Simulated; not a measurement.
An input:

```yaml
crystal:
  lattice:
    - [-1.792246226, 1.792246226, 1.792246226]
    - [1.792246226, -1.792246226, 1.792246226]
    - [1.792246226, 1.792246226, -1.792246226]
  atoms:
    - { symbol: Zr, position: [0.0, 0.0, 0.0] }
hamiltonian:
  xc: r2scan
  pseudopotentials:
    kind: paw
    paw:
      Zr: "pseudopotentials/Zr.paw"
basis:
  ecutwfc: 500
  fft_grid_basis: typed
kpoints:
  mp_grid: { grid: [20, 20, 20], shift: [0, 0, 0] }
magnetization:
  spin_polarized: false
scf:
  occupations: { method: fermi_dirac, width: 0.1 }
output:
  write_density: true
  write_potential: true
  elf: true
  volumetric_format: npy
```

and its output:

```
Engine: dft, x86_64-unknown-linux-gnu
Pseudopotentials: kind: paw
Pseudopotential: Zr, paw, valence charge 12, recommended cutoff 500 eV (meta_gga) 
Functional definition: r2SCAN
  parameter k0 = 0.174
  parameter k1 = 0.065
  parameter a1 = 4.9479
  exchange = r2scan_x(k0 = k0, k1 = k1, a1 = a1)
  correlation = r2scan_c
Crystal: 1 atoms, lattice volume = 23.028 Å³
Basis set: ecut = 500 eV, 603 PW (Γ), exchange–correlation on 96×96×96 points (64 copies of the dense FFT grid, shifted against one another)
Bands: 10, of which v1, the nominal top of the filled ones, is band 6 counted from 1 (5 counted from 0)
Symmetry: 48 space group operations
Space group: Im-3m (ITA 229), of the structure as read, at distance tolerance 2.8e-5 Å
k-points: 256 of 8000
Non-local potential: Zr, projectors of the file, l = 0: 3, l = 1: 2, l = 2: 2, l = 3: 2
PAW form: soft (Blöchl's): semilocal exchange-correlation on the pseudo side does not see the compensation charge
PAW frozen core: Zr, regenerated for the run's functional (the file was generated under x = pbe(κ = 0.804, μ = 0.2195149727645171), c = pbe(β = 0.06672455060314922))
PAW one-centre angular grid: Zr, 590 points (default); XC on 160 Gauss nodes
Initial density: superposition of atomic densities (neutral atoms: chi_scale 0, normalization atom), corrected by the library's trained network
Initial wavefunctions: pseudopotential atomic-orbital guess
Functional: x = r2scan, c = r2scan; τ floored in thin density (d = 2e-4 eV/Å³)
SCF iter   1: F=—  HF=-4194.907127 eV  |F-HF|=—  |Δ(HF+E_count)|=         —  Δρ=6.33e-3  dr2=5.73e-3  dr2_τ=3.75e-3  ethr=1.77e-3  ⟨swp⟩=5.0  Hψ=14560  notcnv=0
SCF iter   2: F=—  HF=-4194.933020 eV  |F-HF|=—  |Δ(HF+E_count)|=   2.59e-2  Δρ=2.90e-3  dr2=6.87e-4  dr2_τ=2.85e-4  ethr=4.77e-5  ⟨swp⟩=2.0  Hψ=6952  notcnv=0
SCF iter   3: F=—  HF=-4194.933679 eV  |F-HF|=—  |Δ(HF+E_count)|=   6.59e-4  Δρ=8.51e-4  dr2=5.22e-5  dr2_τ=1.30e-5  ethr=5.73e-6  ⟨swp⟩=2.4  Hψ=4094  notcnv=0
SCF iter   4: F=—  HF=-4194.933754 eV  |F-HF|=—  |Δ(HF+E_count)|=   7.51e-5  Δρ=1.19e-4  dr2=2.34e-6  dr2_τ=8.51e-8  ethr=4.35e-7  ⟨swp⟩=2.8  Hψ=3980  notcnv=0
SCF iter   5: F=—  HF=-4194.933756 eV  |F-HF|=—  |Δ(HF+E_count)|=   1.28e-6  Δρ=6.32e-5  dr2=6.65e-7  dr2_τ=1.86e-8  ethr=1.95e-8  ⟨swp⟩=1.3  Hψ=2968  notcnv=0
SCF iter   6: F=-4194.933756 eV  HF=-4194.933756 eV  |F-HF|=1.68e-9  |Δ(HF+E_count)|=   5.65e-7  Δρ=8.19e-6  dr2=7.39e-9  dr2_τ=1.26e-9  ethr=8.33e-10  ⟨swp⟩=1.0  Hψ=7861  notcnv=0
SCF 1 converged in 6 iterations: F = -4194.933756 eV  dr2 = 7.39e-9
SCF converged after 6 iterations
Free energy (F): -4194.933756 eV
Harris-Foulkes:  -4194.933756 eV  (|F-HF|=1.68e-9)
Internal energy: -4194.873751 eV  (E = F + TS)
E sigma→0 (E₀):  -4194.903754 eV
Entropy (-TS):   -0.060005 eV (-60.005 meV/atom)
Fermi energy:    13.917350 eV
--- Per-component energies (eV) ---
  E_band       = -103.532813
  E_kinetic    = 332.219478
  E_local      = -619.817909  (includes V_loc(G=0)·N_el)
  E_nonlocal   = 80.389639
  E_hartree    = 191.439461
  E_xc         = -155.157456
  E_vxc        = -210.454575  (∫ρ·V_xc dr)
  E_paw        = -2971.174533  (= ΣΔE_a)
  E_vpaw       = -81.247634  (= ΣTr[D̂ρ^β])
  E_aug_tail   = 0.000009  (compensation charges beyond the density's cutoff)
  E_vtau       = 12.500090  (kinetic-family band-sum trace: ∫τ·v_τ [+ j·A + Jᵃ·Aᵃ] dr)
  E_ewald      = -1052.607698
  E_core_change = -0.164742  (= ΣΔE_core)
  E_smearing   = -0.060005  (= −TS)
  E_closure    = 0.000000  (closes the sum)
  Σ components = -4194.933756   (vs F -4194.933756, Δ=0.00e0)
--- Band table (eV; the first three rows and the last of 256) ---
  k-point 0: bands = ["-36.2496", "-13.0340", "-13.0340", "-13.0340", "8.2022", "15.2378", "15.2378", "15.2378", "17.7927", "17.7927"]
  k-point 1: bands = ["-36.2455", "-13.0617", "-13.0423", "-13.0343", "8.2932", "15.1743", "15.2161", "15.3239", "17.6902", "17.7908"]
  k-point 2: bands = ["-36.2335", "-13.1414", "-13.0660", "-13.0349", "8.5586", "14.9971", "15.1306", "15.5800", "17.4625", "17.7900"]
  k-point 255: bands = ["-35.9592", "-13.7447", "-13.7447", "-13.7447", "11.1605", "11.1605", "19.9027", "19.9027", "19.9027", "21.8041"]
```

Command:

```sh
dft run input.yaml --threads 1 --pin off --max-ram 3584MiB --backend cpu --events-out ev --progress --plain --runs-dir out
```

On 1 thread of Intel(R) Xeon(R) Platinum 8259CL CPU @ 2.50GHz (Skylake/Cascade Lake) (shared host) this took about 10 s of wall time and 10 s of CPU time.
